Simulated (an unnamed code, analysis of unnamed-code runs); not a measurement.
# BaTiO3 (R3m): a line between two Ti sites for an added electron

Aim: the energy barrier that a trapped electron meets when it moves from one Ti atom to another one nearby in BaTiO3 (R3m). The model is a cell of 60 host atoms.

Method: plane-wave PAW DFT, PBEsol+U; relaxation of all atoms of a supercell at fixed charge in a uniform background; PAW set soft_1, in the unnamed code.

## (1) Starting point

The cell holds 60 atoms: 12 Ba, 12 Ti and 36 O. Its edges and angles: a = 8.929 Å, b = 8.929 Å, c = 11.270 Å, α = 71.6°, β = 71.6°, γ = 66.3°. It derives from BaTiO3 (space group R3m). Nearest the centre at fractional (0.256, 0.422, 0.455): O26 at 0.17 Å, Ti7 at 1.99 Å, Ti38 at 1.99 Å, O44 at 2.68 Å, O21 at 2.68 Å, Ba5 at 2.76 Å, O20 at 2.81 Å, O13 at 2.81 Å.

Hubbard terms: Ti d 4.0 eV. They were chosen, not fitted, to curb self-interaction in the shells named, the trial site's among them. The two sites are Ti38 and Ti7. The cell's shortest repeat is 8.9 Å.

## (2) The cell without the carrier

The neutral cell is relaxed first, from small random displacements, so that bond lengths and moments with the carrier can be set beside those of a relaxed cell without it.

Contents of neutral.relax/input.yaml:

```yaml
crystal:
  lattice:
    - [-2.81760043, 4.88022705, 6.92577853]
    - [5.63520086, -5.0e-08, 6.9257785]
    - [5.63520086, 9.76045419, 7.0e-08]
  atoms:
    - { symbol: Ba, position: [0.000225, 0.000225, 0.499887] }
    - { symbol: Ba, position: [0.000225, 0.333559, 0.166554] }
    - { symbol: Ba, position: [0.000225, 0.666892, 0.333221] }
    - { symbol: Ba, position: [0.500225, 0.166892, 0.083221] }
    - { symbol: Ba, position: [0.500225, 0.500225, 0.249887] }
    - { symbol: Ba, position: [0.500225, 0.833559, 0.416554] }
    - { symbol: Ti, position: [0.255727, 0.255727, 0.372137] }
    - { symbol: Ti, position: [0.255727, 0.58906, 0.038803] }
    - { symbol: Ti, position: [0.255727, 0.922393, 0.20547] }
    - { symbol: Ti, position: [0.755727, 0.08906, 0.288803] }
    - { symbol: Ti, position: [0.755727, 0.422393, 0.45547] }
    - { symbol: Ti, position: [0.755727, 0.755727, 0.122137] }
    - { symbol: O, position: [0.491114, 0.161951, 0.336734] }
    - { symbol: O, position: [0.491114, 0.495285, 0.0034] }
    - { symbol: O, position: [0.491114, 0.828618, 0.170067] }
    - { symbol: O, position: [0.991114, 0.328618, 0.420067] }
    - { symbol: O, position: [0.991114, 0.661951, 0.086734] }
    - { symbol: O, position: [0.991114, 0.995285, 0.2534] }
    - { symbol: O, position: [0.244242, 0.07549, 0.046631] }
    - { symbol: O, position: [0.244242, 0.408824, 0.213298] }
    - { symbol: O, position: [0.244242, 0.742157, 0.379964] }
    - { symbol: O, position: [0.744242, 0.242157, 0.129964] }
    - { symbol: O, position: [0.744242, 0.57549, 0.296631] }
    - { symbol: O, position: [0.744242, 0.908824, 0.463298] }
    - { symbol: O, position: [0.244242, 0.07549, 0.293503] }
    - { symbol: O, position: [0.244242, 0.408824, 0.46017] }
    - { symbol: O, position: [0.244242, 0.742157, 0.126836] }
    - { symbol: O, position: [0.744242, 0.242157, 0.376836] }
    - { symbol: O, position: [0.744242, 0.57549, 0.043503] }
    - { symbol: O, position: [0.744242, 0.908824, 0.21017] }
    - { symbol: Ba, position: [0.000225, 0.000225, 0.999887] }
    - { symbol: Ba, position: [0.000225, 0.333559, 0.666554] }
    - { symbol: Ba, position: [0.000225, 0.666892, 0.833221] }
    - { symbol: Ba, position: [0.500225, 0.166892, 0.583221] }
    - { symbol: Ba, position: [0.500225, 0.500225, 0.749887] }
    - { symbol: Ba, position: [0.500225, 0.833559, 0.916554] }
    - { symbol: Ti, position: [0.255727, 0.255727, 0.872137] }
    - { symbol: Ti, position: [0.255727, 0.58906, 0.538803] }
    - { symbol: Ti, position: [0.255727, 0.922393, 0.70547] }
    - { symbol: Ti, position: [0.755727, 0.08906, 0.788803] }
    - { symbol: Ti, position: [0.755727, 0.422393, 0.95547] }
    - { symbol: Ti, position: [0.755727, 0.755727, 0.622137] }
    - { symbol: O, position: [0.491114, 0.161951, 0.836734] }
    - { symbol: O, position: [0.491114, 0.495285, 0.5034] }
    - { symbol: O, position: [0.491114, 0.828618, 0.670067] }
    - { symbol: O, position: [0.991114, 0.328618, 0.920067] }
    - { symbol: O, position: [0.991114, 0.661951, 0.586734] }
    - { symbol: O, position: [0.991114, 0.995285, 0.7534] }
    - { symbol: O, position: [0.244242, 0.07549, 0.546631] }
    - { symbol: O, position: [0.244242, 0.408824, 0.713298] }
    - { symbol: O, position: [0.244242, 0.742157, 0.879964] }
    - { symbol: O, position: [0.744242, 0.242157, 0.629964] }
    - { symbol: O, position: [0.744242, 0.57549, 0.796631] }
    - { symbol: O, position: [0.744242, 0.908824, 0.963298] }
    - { symbol: O, position: [0.244242, 0.07549, 0.793503] }
    - { symbol: O, position: [0.244242, 0.408824, 0.96017] }
    - { symbol: O, position: [0.244242, 0.742157, 0.626836] }
    - { symbol: O, position: [0.744242, 0.242157, 0.876836] }
    - { symbol: O, position: [0.744242, 0.57549, 0.543503] }
    - { symbol: O, position: [0.744242, 0.908824, 0.71017] }
basis:
  ecutwfc: 420
  xc_grid: 2
hamiltonian:
  xc: pbesol
  hubbard:
    sites: [{ species: Ti, l: d, u_eff: 4.0 }]
    projectors: ortho-atomic
  pseudopotentials: { kind: paw, paw: { folder: soft_1 }, xc_functional: pbe }
kpoints:
  mp_grid: { grid: [1, 1, 1] }
scf:
  occupations: { method: fermi_dirac, width: 0.01 }
  max_iter: 120
  lower_state_search: "off"
output:
  forces: true
relax:
  f_tol: 0.02
  max_steps: 70
  random_displacement: { amplitude: 0.04, seed: 3738 }
checkpoint:
  write: "../neutral.relax.run"
  compress: false
  write_wavefunctions: true
  write_every: 100000
```

The run is started by

```sh
$ dft run input.yaml --threads 32 --pin off --max-ram 84787MiB --backend cuda --events-out ev --progress --plain --runs-dir out --max-vram 78GiB
```

Numbers of over 12 decimals in the logs are rounded to 6 here.

Log:

```text
[... repeated set-up lines and file paths are left out, and long positions are rounded to six places ...]
Engine: dft, aarch64-unknown-linux-gnu
Pseudopotentials: kind: paw
Pseudopotential: Ba, paw, valence charge 10, recommended cutoff 420 eV (normal), soft_1/Ba.paw
Pseudopotential: Ti, paw, valence charge 12, recommended cutoff 420 eV (normal), soft_1/Ti.paw
Pseudopotential: O, paw, valence charge 6, recommended cutoff 420 eV (normal), soft_1/O.paw
Functional definition: PBEsol
  exchange = pbesol_x
  correlation = pbesol_c
[...]
Crystal: 60 atoms, lattice volume = 761.865 Å³
Basis set: ecut = 420 eV, 14845 PW (Γ), exchange–correlation on 120×120×160 points (8 copies of the dense FFT grid, shifted against one another)
Bands: 300, of which v1, the nominal top of the filled ones, is band 240 counted from 1 (239 counted from 0)
Symmetry: 1 space group operations
k-points: 1
Non-local potential: Ba, projectors of the file, l = 0: 3, l = 1: 2, l = 2: 2, l = 3: 2
Non-local potential: Ti, projectors of the file, l = 0: 3, l = 1: 2, l = 2: 3, l = 3: 1
Non-local potential: O, projectors of the file, l = 0: 2, l = 1: 2, l = 2: 1
PAW form: soft (Blöchl's): semilocal exchange-correlation on the pseudo side does not see the compensation charge
PAW frozen core: Ba, regenerated for the run's functional, and the local potential with it (the file was generated under x = pbe(κ = 0.804, μ = 0.219515), c = pbe(β = 0.066725))
PAW frozen core: Ti, regenerated for the run's functional, and the local potential with it (the file was generated under x = pbe(κ = 0.804, μ = 0.219515), c = pbe(β = 0.066725))
[...]
Fermi energy:    11.630825 eV
--- Per-component energies (eV) ---
  E_band       = -1687.278520
  E_kinetic    = 11352.290990
  E_local      = -26026.819001  (includes V_loc(G=0)·N_el)
  E_nonlocal   = 3720.014876
  E_hartree    = 9969.641582
  E_xc         = -6334.938868
  E_vxc        = -6608.309274  (∫ρ·V_xc dr)
  E_hubbard    = 40.982631  (on-site DFT+U / exact-exchange correction)
  E_vhub       = 28.416368  (the Hubbard potential's part of the band-sum identity)
  E_paw        = -79140.098101  (= ΣΔE_a)
  E_vpaw       = -4092.184772  (= ΣTr[D̂ρ^β])
  E_aug_tail   = 0.026463  (compensation charges beyond the density's cutoff)
  E_ewald      = -33874.848850
  E_core_change = 4.760229  (= ΣΔE_core)
  E_smearing   = -0.000000  (= −TS)
  E_closure    = -0.000000  (closes the sum)
  Σ components = -120288.988046   (vs F -120288.988046, Δ=0.00e0)
--- Forces (eV/Å), atoms counted from 1 ---
  atom   1  Ba    -0.00581414     0.00870970     0.00281136
  atom   2  Ba    -0.00893959     0.00449190     0.00920541
  atom   3  Ba     0.00588890    -0.00313302     0.00232144
  [... 1 atom left out ...]
  atom   5  Ba    -0.00992899     0.00715532     0.00891326
  [... 1 atom left out ...]
  [... 54 more lines of this table ...]
  max |Σ_I F_I| component: 9.97e-5 eV/Å
--- Band table (eV) ---
  k-point 0: bands = ["-46.6274", "-46.6270", "-46.6265", "-46.6260", "-46.6257", "-46.6252", "-46.6251", "-46.6248", "-46.6243", [... rest cut ...]
Occupation matrices written to <dir>
--- Relaxed structure (15 steps of the walk, 10 accepted, 0 SCFs on fresh bases) ---
  F+E_penalty+E_count = -120288.98804616 eV   max|allowed force component| = 1.731e-2 eV/Å
  atoms:
    - { symbol: Ba, position: [-0.007497, -0.000194, 0.506236] }
    - { symbol: Ba, position: [-0.007487, 0.333102, 0.172932] }
    - { symbol: Ba, position: [-0.007238, 0.666304, 0.339604] }
    [... 1 atom left out ...]
    - { symbol: Ba, position: [0.492483, 0.499796, 0.256244] }
    [... 1 atom left out ...]
  [... 54 more lines of this table ...]
[key lines of the parts left out:]
SCF converged after 7 iterations
Free energy (F): -120288.988046 eV
```

Run time: 10 s. Hardware: 1 × NVIDIA GB200 with 32 threads of Arm Neoverse V2, shared host; peak memory 1.3 GiB; 45 s of CPU time.

The largest displacement from an ideal site is 0.189 Å.

## (3) The electron on the first site

The nearest neighbour or neighbours of the site start displaced and the site's starting moment is changed by the carrier's spin, since a carrier doesn't trap itself in the undistorted lattice.

Contents of A.relax/input.yaml:

```yaml
crystal:
  lattice:
    - [-2.81760043, 4.88022705, 6.92577853]
    - [5.63520086, -5.0e-08, 6.9257785]
    - [5.63520086, 9.76045419, 7.0e-08]
  atoms:
    - { symbol: Ba, position: [-0.007497, -0.000194, 0.506236] }
    - { symbol: Ba, position: [-0.007487, 0.333102, 0.172932] }
    - { symbol: Ba, position: [-0.007238, 0.666304, 0.339604] }
    - { symbol: Ba, position: [0.492819, 0.166289, 0.089666] }
    - { symbol: Ba, position: [0.492483, 0.499796, 0.256244] }
    - { symbol: Ba, position: [0.492498, 0.833079, 0.422902] }
    - { symbol: Ti, position: [0.238137, 0.252054, 0.386757] }
    - { symbol: Ti, position: [0.238508, 0.585208, 0.053439] }
    - { symbol: Ti, position: [0.238472, 0.918555, 0.220189] }
    - { symbol: Ti, position: [0.738303, 0.085377, 0.30352] }
    - { symbol: Ti, position: [0.738208, 0.418654, 0.470162] }
    - { symbol: Ti, position: [0.738375, 0.751967, 0.136791] }
    - { symbol: O, position: [0.501376, 0.159523, 0.331322] }
    - { symbol: O, position: [0.501341, 0.493083, -0.001921] }
    - { symbol: O, position: [0.50131, 0.826499, 0.164336] }
    - { symbol: O, position: [1.001102, 0.326539, 0.414375] }
    - { symbol: O, position: [1.001371, 0.659635, 0.081274] }
    - { symbol: O, position: [1.001423, 0.992986, 0.248204] }
    - { symbol: O, position: [0.249179, 0.080463, 0.037361] }
    - { symbol: O, position: [0.249584, 0.413578, 0.204129] }
    - { symbol: O, position: [0.249073, 0.758906, 0.357976] }
    - { symbol: O, position: [0.74988, 0.246656, 0.120634] }
    - { symbol: O, position: [0.749221, 0.580439, 0.287358] }
    - { symbol: O, position: [0.749589, 0.913466, 0.454093] }
    - { symbol: O, position: [0.248794, 0.078923, 0.286838] }
    - { symbol: O, position: [0.247432, 0.399739, 0.447848] }
    - { symbol: O, position: [0.248414, 0.745838, 0.120046] }
    - { symbol: O, position: [0.748186, 0.246013, 0.370057] }
    - { symbol: O, position: [0.748812, 0.578908, 0.036796] }
    - { symbol: O, position: [0.748536, 0.912369, 0.203453] }
    - { symbol: Ba, position: [-0.007329, -0.00031, 1.006319] }
    - { symbol: Ba, position: [-0.007623, 0.333265, 0.672918] }
    - { symbol: Ba, position: [-0.007289, 0.666399, 0.839664] }
    - { symbol: Ba, position: [0.492533, 0.16655, 0.589556] }
    - { symbol: Ba, position: [0.492522, 0.499748, 0.756312] }
    - { symbol: Ba, position: [0.492443, 0.833326, 0.922835] }
    - { symbol: Ti, position: [0.238307, 0.251952, 0.886797] }
    - { symbol: Ti, position: [0.238262, 0.5853, 0.553561], spin: 1.0 }
    - { symbol: Ti, position: [0.238303, 0.918737, 0.720076] }
    - { symbol: Ti, position: [0.738367, 0.085346, 0.803494] }
    - { symbol: Ti, position: [0.738475, 0.418707, 0.970074] }
    - { symbol: Ti, position: [0.738073, 0.752176, 0.636742] }
    - { symbol: O, position: [0.501242, 0.159864, 0.831175] }
    - { symbol: O, position: [0.519866, 0.485552, 0.495254] }
    - { symbol: O, position: [0.500918, 0.826701, 0.664409] }
    - { symbol: O, position: [1.001213, 0.326629, 0.914402] }
    - { symbol: O, position: [0.982296, 0.664747, 0.584829] }
    - { symbol: O, position: [1.001116, 0.993349, 0.748023] }
    - { symbol: O, position: [0.249031, 0.080597, 0.537449] }
    - { symbol: O, position: [0.248569, 0.40091, 0.716389] }
    - { symbol: O, position: [0.249627, 0.746855, 0.870611] }
    - { symbol: O, position: [0.749679, 0.246998, 0.620626] }
    - { symbol: O, position: [0.748955, 0.580545, 0.787513] }
    - { symbol: O, position: [0.749413, 0.913617, 0.953991] }
    - { symbol: O, position: [0.248597, 0.07909, 0.786778] }
    - { symbol: O, position: [0.248563, 0.41238, 0.953498] }
    - { symbol: O, position: [0.24717, 0.758312, 0.627001] }
    - { symbol: O, position: [0.74845, 0.245867, 0.870055] }
    - { symbol: O, position: [0.748403, 0.579108, 0.536816] }
    - { symbol: O, position: [0.748231, 0.912753, 0.703217] }
total_charge: -1
basis:
  ecutwfc: 420
  xc_grid: 2
hamiltonian:
  xc: pbesol
  hubbard:
    sites: [{ species: Ti, l: d, u_eff: 4.0 }]
    projectors: ortho-atomic
  pseudopotentials: { kind: paw, paw: { folder: soft_1 }, xc_functional: pbe }
kpoints:
  mp_grid: { grid: [1, 1, 1] }
magnetization:
  spin_polarized: true
  initial_magnetization: 1
  spin_locking: { lock_magnetization: hard }
scf:
  occupations: { method: fermi_dirac, width: 0.01 }
  max_iter: 120
  lower_state_search: "off"
output:
  forces: true
relax:
  f_tol: 0.015
  max_steps: 70
  escape_saddle: false
checkpoint:
  write: "../A.relax.run"
  compress: false
  write_wavefunctions: true
  write_every: 100000
```

Log:

```text
[...]
Crystal: 60 atoms, lattice volume = 761.865 Å³
Basis set: ecut = 420 eV, 14845 PW (Γ), exchange–correlation on 120×120×160 points (8 copies of the dense FFT grid, shifted against one another)
Bands: 301, of which v1, the nominal top of the filled ones, is band 241 counted from 1 (240 counted from 0)
Symmetry: 1 space group operations
[...]
k-points: 1
[...]
Starting moments: Σ|m| = 1 μB on 1 of 60 sites
[...]
SCF iter   1: F=—  HF=-120282.627214 eV  |Δ(HF+E_count)|=         —  Δρ=3.13e-2 (↑3.13e-2 ↓3.08e-2)  dr2=3.71e1  dr2_m=1.25e-1  M=1.000 μB ∫|m|=1.254 μB  Hψ=2339
[...]
spin=Collinear: Resta preconditioning applied to the charge; magnetization (m = ρ↑ − ρ↓) channel mixes plain (no charge-response kernel on spin).
SCF iter   2: F=—  HF=-120277.521214 eV  |Δ(HF+E_count)|=    5.11e0  Δρ=2.08e-2 (↑2.08e-2 ↓1.98e-2)  dr2=1.55e1  dr2_m=1.12e-1  M=1.000 μB ∫|m|=1.276 μB  Hψ=1200
[...]
SCF iter  27: F=-120275.268911 eV  HF=-120275.268911 eV  |Δ(HF+E_count)|=   1.12e-5  Δρ=6.93e-6 (↑6.93e-6 ↓3.90e-6)  dr2=5.00e-7  dr2_m=6.35e-8  M=1.000 μB ∫|m|=1.166 μB  Hψ=1842
SCF 1 converged in 27 iterations: F = -120275.268911 eV  dr2 = 5.00e-7
[...]
relax step   1: F+E_penalty+E_count = -120275.26891096 eV  Δ(F+E_penalty+E_count) = +0.000e0 eV  max|allowed force component| = 2.877e0 eV/Å  Δτ_max = 0.0000 Å  (27 SCF iters, dr2 threshold 5.63e-6 eV, accepted)
[...]
Starting moments: Σ|m| = 1 μB on 1 of 60 sites; this step starts from the density that it was given
[...]
SCF 2 converged in 15 iterations: F = -120275.654418 eV  dr2 = 1.46e-6
[...]
SCF 3 converged in 15 iterations: F = -120276.077936 eV  dr2 = 6.68e-6
[...]
SCF 4 converged in 19 iterations: F = -120275.470160 eV  dr2 = 1.47e-6
[...]
SCF 5 converged in 22 iterations: F = -120276.138866 eV  dr2 = 7.53e-9
[...]
SCF 6 converged in 10 iterations: F = -120275.925875 eV  dr2 = 5.57e-6
[...]
SCF 7 converged in 16 iterations: F = -120276.232394 eV  dr2 = 1.76e-8
[...]
SCF 8 converged in 12 iterations: F = -120276.238253 eV  dr2 = 9.30e-8
[...]
SCF 9 converged in 11 iterations: F = -120276.240466 eV  dr2 = 3.95e-8
[...]
SCF 10 converged in 11 iterations: F = -120276.241229 eV  dr2 = 3.43e-8
[...]
SCF 11 converged in 9 iterations: F = -120276.241641 eV  dr2 = 2.37e-7
[...]
SCF iter   3: F=—  HF=-120276.239739 eV  |Δ(HF+E_count)|=   2.08e-5  Δρ=2.47e-5 (↑2.47e-5 ↓2.34e-5)  dr2=1.97e-5  dr2_m=1.32e-7  M=1.000 μB ∫|m|=1.322 μB  Hψ=911
[...]
SCF iter   5: F=—  HF=-120276.241896 eV  |Δ(HF+E_count)|=   4.64e-7  Δρ=6.42e-6 (↑6.42e-6 ↓3.91e-6)  dr2=4.16e-7  dr2_m=5.22e-8  M=1.000 μB ∫|m|=1.322 μB  Hψ=948
[...]
SCF iter   8: F=—  HF=-120276.241898 eV  |Δ(HF+E_count)|=   8.23e-7  Δρ=3.99e-6 (↑3.99e-6 ↓1.39e-6)  dr2=9.61e-8  dr2_m=2.58e-8  M=1.000 μB ∫|m|=1.322 μB  Hψ=1629
[...]
SCF iter  10: F=-120276.241900 eV  HF=-120276.241900 eV  |Δ(HF+E_count)|=   5.52e-7  Δρ=1.71e-6 (↑1.71e-6 ↓1.63e-6)  dr2=7.67e-8  dr2_m=1.50e-9  M=1.000 μB ∫|m|=1.322 μB  Hψ=2036
SCF 12 converged in 10 iterations: F = -120276.241900 eV  dr2 = 7.67e-8
relax step  12: F+E_penalty+E_count = -120276.24190042 eV  Δ(F+E_penalty+E_count) = -2.590e-4 eV  max|allowed force component| = 1.333e-2 eV/Å  Δτ_max = 0.0021 Å  (10 SCF iters, accepted)
[...]
NSCF: frozen V_eff on 1 k-points
[...]
SCF converged after 10 iterations
Stability checked in part: among states of this total moment the steps that led to this state did not find it unstable. No probe was made; neither looks for a lower state of another moment (fixed_total_moment; see scf.lower_state_search)
Magnetization: 1.0000 μB (241.0000 up, 240.0000 down)
Absolute magnetization: 1.3151 μB (∫|ρ↑−ρ↓|, with the PAW one-centre terms)
[...]
Per-site moments (μB) at R_I (Å): [(0.000770599, 1.123313), (0.000166423, 1.125971), (0.000474555, 1.128345), [... 6 left out ...]
Free energy (F): -120276.241900 eV
[...]
Internal energy: -120276.241900 eV  (E = F + TS)
E sigma→0 (E₀):  -120276.241900 eV
Fermi energy:    12.540757 (↑ 12.557552, ↓ 11.690740) eV
[...]
--- Forces (eV/Å), atoms counted from 1 ---
  atom   1  Ba    -0.00268334     0.00172052    -0.00113088
  atom   2  Ba    -0.00123000    -0.00073532    -0.00015286
  atom   3  Ba     0.00323721     0.00149031     0.00220063
  [... 1 atom left out ...]
  atom   5  Ba    -0.00284547    -0.00142713     0.00293484
  [... 1 atom left out ...]
  [... 54 more lines of this table ...]
  max |Σ_I F_I| component: 5.19e-5 eV/Å
--- Band table (eV) ---
[...]
Occupation matrices written to <dir>
--- Relaxed structure (12 steps of the walk, 10 accepted, 0 SCFs on fresh bases) ---
  F+E_penalty+E_count = -120276.24190042 eV   max|allowed force component| = 1.333e-2 eV/Å
  atoms:
    - { symbol: Ba, position: [-0.005305, -0.002152, 0.506236] }
    - { symbol: Ba, position: [-0.005711, 0.333369, 0.171215] }
    - { symbol: Ba, position: [-0.006776, 0.667835, 0.339807] }
    [... 1 atom left out ...]
    - { symbol: Ba, position: [0.493482, 0.501064, 0.255262] }
    [... 1 atom left out ...]
  [... 54 more lines of this table ...]
```

It took 14 s on 1 × NVIDIA GB200 with 32 threads; peak memory 1.3 GiB.

Relaxation path:

| step | energy less that of the first step (eV) | largest force component (eV/Å) |
| --- | --- | --- |
| 1 | 0.0000 | 2.8773 |
| 2 | -0.3855 | 1.1307 |
| 3 | -0.8090 | 0.7468 |
| 4 | -0.2012 | 1.0474 |
| 5 | -0.8700 | 0.6233 |
| 6 | -0.6570 | 0.9489 |
| 7 | -0.9635 | 0.1787 |
| 8 | -0.9693 | 0.0748 |
| 9 | -0.9716 | 0.0429 |
| 10 | -0.9723 | 0.0406 |
| 11 | -0.9727 | 0.0215 |
| 12 | -0.9730 | 0.0133 |

Relaxation steps 4, 6 were tried and not accepted.

The atoms that moved most (Å):

| atom | dx | dy | dz | length |
| --- | --- | --- | --- | --- |
| O26 | 0.109 | 0.066 | 0.094 | 0.159 |
| O57 | -0.085 | -0.054 | -0.065 | 0.120 |
| O44 | 0.072 | -0.037 | -0.066 | 0.105 |
| O21 | 0.014 | 0.076 | -0.065 | 0.101 |
| Ti38 | -0.051 | -0.030 | 0.041 | 0.072 |
| Ti37 | -0.009 | -0.044 | 0.039 | 0.060 |
| Ti42 | -0.044 | 0.026 | 0.031 | 0.060 |
| O53 | 0.022 | 0.001 | -0.045 | 0.050 |

The moves above count from the input, in which the site's nearest neighbours were already displaced; the distances below compare with the cell without the carrier.

Distances from Ti38 without and with the electron:

| atom | without (Å) | with (Å) |
| --- | --- | --- |
| O57 | 1.86 | 1.91 |
| O50 | 1.89 | 2.06 |
| O47 | 1.90 | 2.06 |
| O44 | 2.10 | 2.10 |
| O26 | 2.14 | 2.10 |
| O21 | 2.11 | 2.11 |

The largest changes of the moments are 0.58 μB on Ti38, 0.03 μB on Ti37 and 0.03 μB on Ti9. The largest part sits on the chosen site.

(Continued in part 2 of 2.)

[Logs are printed without paths, hosts, clocks, repeated set-up lines and the standing remarks that a program may print on its own settings, such as how far it seeks lower states.]

[Hosts, paths, dates, database ids (printed as entryN), source tags and the programs' standing remarks are cut or masked in the printed files.]
